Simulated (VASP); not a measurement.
**CdO (distorted rocksalt): a r²SCAN single-point calculation in VASP**

INCAR

```
LCHARG = .FALSE.
NELM = 120
NSW = 0
ISMEAR = -1
PREC = Accurate
NBANDS = 16
LASPH = .TRUE.
ISIF = 2
IBRION = -1
ALGO = Normal
SIGMA = 0.02
METAGGA = R2SCAN
LREAL = .FALSE.
EDIFF = 1E-7
ENCUT = 520
LWAVE = .FALSE.
```

KPOINTS

```
KPOINTS created by Atomic Simulation Environment
0
Gamma
8 8 8
0 0 0
```

POSCAR

```
Cd O
 1.0000000000000000
    -0.0370000000000000    2.3982999999999999    2.3290999999999999
     2.3052000000000001   -0.0573000000000000    2.3494999999999999
     2.2681000000000000    2.3815000000000000   -0.0202000000000000
 Cd  O
   1   1
Cartesian
  2.2786129399999999  2.4019339000000000  0.0299010200000000
  2.1740894499999999  2.3785271099999998  2.3234254200000000
```

VASP ran with the recommended PBE PAW datasets (18 valence electrons in the cell).

OSZICAR

```
N       E                     dE             d eps       ncg     rms          rms(c)
DAV:   1     0.906341892018E+02    0.90634E+02   -0.10629E+04  8808   0.118E+03
DAV:   2    -0.322002584933E+02   -0.12283E+03   -0.11253E+03  9480   0.292E+02
DAV:   3    -0.355904813155E+02   -0.33902E+01   -0.33845E+01 10264   0.541E+01
DAV:   4    -0.355985619213E+02   -0.80806E-02   -0.80805E-02 10416   0.256E+00
DAV:   5    -0.355985867911E+02   -0.24870E-04   -0.24870E-04 10616   0.133E-01    0.962E+00
DAV:   6    -0.284179688991E+02    0.71806E+01   -0.45161E+00 11472   0.474E+01    0.108E+01
DAV:   7    -0.284892117504E+02   -0.71243E-01   -0.65912E-01  9488   0.849E+00    0.545E+00
DAV:   8    -0.285044021655E+02   -0.15190E-01   -0.72688E-02  9840   0.429E+00    0.107E+00
DAV:   9    -0.285040940337E+02    0.30813E-03   -0.21967E-02  9384   0.152E+00    0.247E-01
DAV:  10    -0.285040529526E+02    0.41081E-04   -0.14874E-03  9712   0.393E-01    0.154E-01
DAV:  11    -0.285040783250E+02   -0.25372E-04   -0.12911E-03  9816   0.380E-01    0.104E-01
DAV:  12    -0.285040157749E+02    0.62550E-04   -0.16964E-04 10184   0.174E-01    0.210E-02
DAV:  13    -0.285040156064E+02    0.16847E-06   -0.92956E-06  9696   0.346E-02    0.130E-02
DAV:  14    -0.285040146955E+02    0.91097E-06   -0.53767E-06 10408   0.268E-02    0.606E-03
DAV:  15    -0.285040145465E+02    0.14902E-06   -0.20216E-07  7472   0.474E-03    0.946E-04
DAV:  16    -0.285040145601E+02   -0.13611E-07   -0.15701E-08  4672   0.178E-03
   1 F= -.28504015E+02 E0= -.28503910E+02  d E =-.208272E-03
```

From OUTCAR

```
k-points           NKPTS =    260   k-points in BZ     NKDIM =    260   number of bands    NBANDS=     16

   NELECT =      18.0000    total number of electrons

   dimension x,y,z NGX =    28 NGY =   24 NGZ =   24
   dimension x,y,z NGXF=    56 NGYF=   48 NGZF=   48

  energy-cutoff  :      520.00
  volume of cell :       26.19
      direct lattice vectors                 reciprocal lattice vectors
    -0.037000000  2.398300000  2.329100000    -0.213615782  0.205264226  0.214594059
     2.305200000 -0.057300000  2.349500000     0.213654751 -0.201690774  0.211077330
     2.268100000  2.381500000 -0.020200000     0.220263341  0.208338410 -0.211029267

 k-points in reciprocal lattice and weights: KPOINTS created by Atomic Simulation Env
   0.00000000  0.00000000  0.00000000       0.002
   0.12500000 -0.00000000  0.00000000       0.004
   0.25000000 -0.00000000  0.00000000       0.004
   0.37500000 -0.00000000  0.00000000       0.004
   0.50000000 -0.00000000  0.00000000       0.002
  -0.00000000  0.12500000 -0.00000000       0.004
   0.12500000  0.12500000  0.00000000       0.004
   0.25000000  0.12500000  0.00000000       0.004
   ...

 E-fermi :   1.7656

 k-point     1 :       0.0000    0.0000    0.0000
  band No.  band energies     occupation
      1     -16.6385      2.00000
      2      -5.3108      2.00000
      3      -5.2461      2.00000
      4      -5.1887      2.00000
      5      -4.9775      2.00000
      6      -4.9262      2.00000
      7       0.2414      2.00000
      8       0.3305      2.00000
      9       0.4805      2.00000
     10       1.6940      1.94579
     11      17.2720      0.00000
     12      18.8350      0.00000
     13      19.2796      0.00000
     14      19.6223      0.00000
     15      20.1804      0.00000
     16      21.0627      0.00000

 k-point     2 :       0.1250   -0.0000    0.0000
  band No.  band energies     occupation
      1     -16.5416      2.00000
      2      -5.3552      2.00000
      3      -5.2836      2.00000
      4      -5.1672      2.00000
      5      -5.0410      2.00000
      6      -5.0031      2.00000
      7      -0.7375      2.00000
      8       0.5040      2.00000
      9       0.6367      2.00000
     10       2.9690      0.00000
     11      15.3366      0.00000
     12      17.7932      0.00000
     13      18.5876      0.00000
     14      19.1107      0.00000
     15      20.8434      0.00000
     16      21.4584      0.00000

 k-point     3 :       0.2500   -0.0000    0.0000
  band No.  band energies     occupation
      1     -16.2976      2.00000
      2      -5.6255      2.00000
      3      -5.4944      2.00000
      4      -5.3531      2.00000
      5      -4.9484      2.00000
      6      -4.9262      2.00000
      7      -1.7444      2.00000
      8       0.9473      2.00000
      9       1.0776      2.00000
     10       4.7015      0.00000
     11      12.4902      0.00000
     12      16.0035      0.00000
     13      17.0139      0.00000
     14      19.1246      0.00000
     15      21.6743      0.00000
     16      22.3651      0.00000

 k-point     4 :       0.3750   -0.0000    0.0000
  band No.  band energies     occupation
      1     -16.0368      2.00000
      2      -5.9583      2.00000
      3      -5.7524      2.00000
      4      -5.6351      2.00000
      5      -4.8065      2.00000
      6      -4.7481      2.00000
      7      -2.1511      2.00000
      8       1.3342      2.00000
      9       1.5192      1.99999
     10       6.1263      0.00000
     11      10.3591      0.00000
     12      14.6103      0.00000
     13      15.6206      0.00000
     14      19.6993      0.00000
     15      22.9930      0.00000
     16      23.7084      0.00000

 k-point     5 :       0.5000   -0.0000    0.0000
  band No.  band energies     occupation
      1     -15.9230      2.00000
      2      -6.1179      2.00000
      3      -5.8628      2.00000
      4      -5.7525      2.00000
      5      -4.7445      2.00000
      6      -4.6692      2.00000
      7      -2.2143      2.00000
      8       1.4871      2.00000
      9       1.6970      1.93737
     10       6.7529      0.00000
     11       9.5044      0.00000
     12      14.0965      0.00000
     13      15.1052      0.00000
     14      20.1470      0.00000
     15      23.4175      0.00000
     16      24.2755      0.00000

 k-point     6 :      -0.0000    0.1250   -0.0000
  band No.  band energies     occupation
      1     -16.5441      2.00000
      2      -5.3546      2.00000
      3      -5.2773      2.00000
      4      -5.2083      2.00000
      5      -5.0139      2.00000
      6      -5.0000      2.00000
      7      -0.7640      2.00000
      8       0.5359      2.00000
      9       0.6459      2.00000
     10       2.9600      0.00000
     11      15.1620      0.00000
     12      18.1068      0.00000
     13      18.6117      0.00000
     14      19.0570      0.00000
     15      21.1068      0.00000
     16      21.4594      0.00000

 k-point     7 :       0.1250    0.1250    0.0000
  band No.  band energies     occupation
      1     -16.5130      2.00000
      2      -5.3466      2.00000
      3      -5.2889      2.00000
      4      -5.1781      2.00000
      5      -5.1349      2.00000
      6      -4.9213      2.00000
      7      -0.5245      2.00000
      8       0.1805      2.00000
      9       0.4270      2.00000
     10       3.4354      0.00000
     11      15.7775      0.00000
     12      17.0280      0.00000
     13      17.5283      0.00000
     14      17.9403      0.00000
     15      21.7730      0.00000
     16      23.0363      0.00000

 k-point     8 :       0.2500    0.1250    0.0000
  band No.  band energies     occupation
      1     -16.3309      2.00000
      2      -5.5747      2.00000
      3      -5.4293      2.00000
      4      -5.1814      2.00000
      5      -5.0688      2.00000
      6      -4.8642      2.00000
      7      -1.3752      2.00000
      8       0.5085      2.00000
      9       0.6172      2.00000
     10       4.8412      0.00000
     11      13.3711      0.00000
     12      15.4206      0.00000
     13      16.7266      0.00000
     14      17.9851      0.00000
     15      22.1398      0.00000
     16      24.3651      0.00000

 k-point     9 :       0.3750    0.1250    0.0000
  band No.  band energies     occupation
      1     -16.0939      2.00000
      2      -5.7969      2.00000
      3      -5.6589      2.00000
      4      -5.4071      2.00000
      5      -4.9078      2.00000
      6      -4.7224      2.00000
      7      -1.9957      2.00000
      8       0.8698      2.00000
      9       1.0251      2.00000
     10       6.2898      0.00000
     11      10.8605      0.00000
     12      14.0977      0.00000
     13      15.7247      0.00000
     14      19.2551      0.00000
     15      22.4001      0.00000
     16      24.9567      0.00000

 k-point    10 :       0.5000    0.1250    0.0000
  band No.  band energies     occupation
      1     -15.9424      2.00000
      2      -5.9622      2.00000
      3      -5.7621      2.00000
      4      -5.6140      2.00000
      5      -4.7771      2.00000
      6      -4.6639      2.00000
      7      -2.1682      2.00000
      8       0.9943      2.00000
      9       1.3185      2.00000
     10       7.4039      0.00000
     11       9.3713      0.00000
     12      13.4033      0.00000
     13      15.1038      0.00000
     14      20.5983      0.00000
     15      22.4323      0.00000
     16      24.7975      0.00000

 k-point    11 :      -0.3750    0.1250   -0.0000
  band No.  band energies     occupation
      1     -15.9777      2.00000
      2      -5.9733      2.00000
      3      -5.7068      2.00000
      4      -5.5893      2.00000
      5      -4.7898      2.00000
      6      -4.6955      2.00000
      7      -2.1070      2.00000
      8       0.6918      2.00000
      9       1.5382      1.99998
     10       7.1048      0.00000
     11       9.8726      0.00000
     12      13.3169      0.00000
     13      15.2706      0.00000
     14      21.5507      0.00000
     15      22.3123      0.00000
     16      23.1763      0.00000

 k-point    12 :      -0.2500    0.1250   -0.0000
  band No.  band energies     occupation
      1     -16.1755      2.00000
      2      -5.7488      2.00000
      3      -5.5653      2.00000
      4      -5.4270      2.00000
      5      -4.9608      2.00000
      6      -4.7543      2.00000
      7      -1.7950      2.00000
      8       0.3062      2.00000
      9       1.4442      2.00000
     10       5.7872      0.00000
     11      11.8459      0.00000
     12      13.7532      0.00000
     13      16.3811      0.00000
     14      20.7998      0.00000
     15      21.7007      0.00000
     16      23.3724      0.00000

 ...

  Total        1.1389028     -0.2506946      0.3657934      0.2435392      0.1304240     -0.0784498
  in kB       69.6777909    -15.3374312     22.3791489     14.8996706      7.9793053     -4.7995396
  external PRESSURE =      25.5731695 kB  Pullay stress =       0.0000000 kB

 POSITION                                       TOTAL-FORCE (eV/Angst)
 -----------------------------------------------------------------------------------
      2.27861      2.40193      0.02990        -0.649320      0.014831     -0.222211
      2.17409      2.37853      2.32343         0.649320     -0.014831      0.222211
 -----------------------------------------------------------------------------------
    total drift:                                0.000643      0.000215      0.000419

  FREE ENERGIE OF THE ION-ELECTRON SYSTEM (eV)
  ---------------------------------------------------
  free  energy   TOTEN  =       -28.5040145601 eV

  energy  without entropy=      -28.5038062876  energy(sigma->0) =      -28.50391042
```

The gap between bands v and c on the k mesh is -0.06 eV (bands overlap: a metal). The least direct gap on the k mesh is 1.21 eV and the pressure is 2.6 GPa. The largest force is 0.69 eV/Å.

Band v is the last that the valence electrons fill when counted band by band, and c is the next.
